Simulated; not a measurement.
# LaTl3: Hubbard U by linear response, PBE +U (La: linear-response) (computed with an electronic-structure code, plane waves, PAW)

```yaml
crystal:
  lattice:
    - [4.79900, 0.00000, 0.00000]
    - [0.00000, 4.79900, 0.00000]
    - [0.00000, 0.00000, 4.79900]
  atoms:
    - { symbol: La, position: [0.00000, 0.00000, 0.00000] }
    - { symbol: Tl, position: [0.00000, 0.50000, 0.50000] }
    - { symbol: Tl, position: [0.50000, 0.50000, 0.00000] }
    - { symbol: Tl, position: [0.50000, 0.00000, 0.50000] }
```

Command:

```bash
dft run input.yaml --threads 4 --pin off --max-ram 6144MiB --backend cpu --events-out ev --progress --plain --runs-dir out
```

The input:

```yaml
crystal:
  lattice:
    - [4.7989986337, 0.0, 0.0]
    - [0.0, 4.7989986337, 0.0]
    - [0.0, 0.0, 4.7989986337]
  atoms:
    - { symbol: La, position: [0.0, 0.0, 0.0] }
    - { symbol: Tl, position: [0.0, 0.5, 0.5] }
    - { symbol: Tl, position: [0.5, 0.5, 0.0] }
    - { symbol: Tl, position: [0.5, 0.0, 0.5] }
basis:
  ecutwfc: 420
  ecutrho_ratio: 4
kpoints:
  mp_grid: { grid: [6, 6, 6] }
hamiltonian:
  xc: pbe
  hubbard:
    sites: [{ species: La, l: f, u_eff: linear-response }]
    lr: { qmesh: [2, 2, 2] }
scf:
  occupations: { method: gaussian, width: 0.05 }
output:
  forces: true
  stress: true
  eigenvalues: true
  populations: true
  hubbard: { sites: [{ species: La, l: f }] }
  dos: { projected: true, de: 0.02 }
  write_density: true
  write_potential: true
  elf: true
  volumetric_format: npy
```

Output (shortened):

```
La: projections on atomic orbitals take those of the free atom [Kr 4d10] 4f0 5s2 5p6 5d1 6s2, of charge +0.00 (hamiltonian.pseudopotentials.projection_atoms); the dataset's partial waves leave at most 1.9e-5 of an orbital's norm unspanned inside its sphere
Tl: projections on atomic orbitals take those of the free atom [Xe 4f14] 5d10 6s2 6p1, of charge +0.00 (hamiltonian.pseudopotentials.projection_atoms); the dataset's partial waves leave at most 3.0e-5 of an orbital's norm unspanned inside its sphere
Engine: dft, aarch64-unknown-linux-gnu
davidson cushion auto → on  (block headroom 5 < Hubbard manifold empty extent 7; pin scf.eigensolver.cushion to override)
LR-U cycle 1: input U_eff = [0.000] eV
Crystal: 4 atoms, lattice volume = 110.523 Å³
[…]
LR-U reference ψ shed before the perturbed-orbit SCFs — 0.02 GiB of wavefunction and exchange-operator storage released
LR-U cycle 1: largest |computed − input| of the U and V asked for = 3.6498 eV
LR-U result after 1 cycle(s), on the 2×2×2 q mesh at shift [0, 0, 0]:
[…]
SCF 2 converged in 8 iterations: F = -40583.721517 eV  dr2 = 3.47e-8
  greatest PAW one-centre occupation: 0.972 electrons in one spin orbital (limit 2), on the La atom at site 0 (counted from 0), in its partial waves of l = 0
SCF converged after 8 iterations
Free energy (F): -40583.721517 eV
Harris-Foulkes:  -40583.721517 eV  (|F-HF|=3.90e-9)
Internal energy: -40583.718420 eV  (E = F + TS)
E sigma→0 (E₀):  -40583.719968 eV
Entropy (-TS):   -0.003097 eV (-0.774 meV/atom)
Fermi energy:    12.015673 eV
--- Forces (eV/Å), atoms counted from 1 ---
  atom   1  La    -0.00000000     0.00000000     0.00000000
  atom   2  Tl     0.00000000     0.00000000     0.00000000
  atom   3  Tl    -0.00000000    -0.00000000    -0.00000000
  atom   4  Tl    -0.00000000    -0.00000000     0.00000000
--- Stress (GPa, compression-positive) ---
        3.789477      -0.000000       0.000000
        0.000000       3.789477       0.000000
        0.000000       0.000000       3.789477
  P = ⅓ Tr σ = 3.7895 GPa (37.895 kbar)
--- Löwdin populations: 4 sites ---
  site symbol       q [e]
     0     La     10.6911
     1     Tl     13.0843
     2     Tl     13.0843
     3     Tl     13.0843
  spilling = 0.001121 (of n_electrons = 50.000000)
--- Occupation matrices: 1 shell (run DFT+U table (all-electron-ortho-atomic); ε = 5.99e-3) ---
  La0 f_4F: site group Oh (m-3m)
  La0 f_4F -      Tr n = 0.0365  λ = 0.004 0.004 0.004 0.004 0.007 0.007 0.007  [7× z3 0.14 (T1u 0.43) T1u(0.43)]
  Tr n, λ and their labels are of the run-group-symmetrised matrices; stabiliser: 96 of 96 elements of G0×{1,Θ} (closed), max defect 3.3e-17 at τ = 1.3e-3
```

In short: Hubbard U for La (atom 1) = 3.65 eV from χ0 = -0.107 and χ = -0.0769 eV⁻¹; gap on the mesh zero (metallic on this mesh); pressure 3.8 GPa.

Time: 27 s on 4 threads of Arm Neoverse V1 (shared host), peak memory 0.68 GiB.

Caveats: U wasn't tested against a finer q mesh; a shell that carries U holds about half an electron or less, so its U is sensitive to the projectors and mainly moves empty levels; filled bands differ between k-points; spin–orbit coupling is left out; stress loosely converged; the cell was built on a prototype listed for this compound, which may not be its ambient form.
